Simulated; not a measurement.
A crystal relaxed with r2SCAN has space group F-43m (No. 216) and a = 6.990 Å.

```tsv
atom	site	x	y	z
Xx	4a	0.0000	0.0000	0.0000
H	4d	0.2500	0.2500	0.7500
```

r2SCAN gives an indirect gap of 3.14 eV, from W to X; the least direct gap is 3.18 eV at X. With HSE06 the valence top lies at W and the conduction bottom at X, 3.78 eV higher; the smallest vertical gap, at X, is 3.81 eV. The PBE gap is indirect, 2.87 eV (W to X), below the direct gap of 2.91 eV at X. Meshes: r2SCAN 6×6×6, HSE06 4×4×4, PBE 6×6×6. r2SCAN's ε∞ is 2.4 in all directions.

Task: Which element is Xx?
A. K
B. Cs
C. Li
D. Na

Result: B. Xx is Cs: CsH in the zincblende structure. Cs is surrounded by 4 H at 3.03 Å; H is surrounded by 4 Cs at 3.03 Å.

These are computed values for a spin-unpolarised cell that may be hypothetical; none is a measurement.

The runs are scalar-relativistic, without spin-orbit coupling.

The meshes of the hybrids are coarse, so their gaps aren't converged to the digits shown.

Cost: 8 timed runs behind this (inputs of 2 atoms) needed 1.4 to 35 s of wall time each (median 5.1 s), on 2 threads of Arm Neoverse V1. Among them: PBE band structure, 2.6 s; HSE06 single point, 35 s. The times give a sense of scale, and aren't a controlled comparison. The hosts were shared, and the program was a development build.
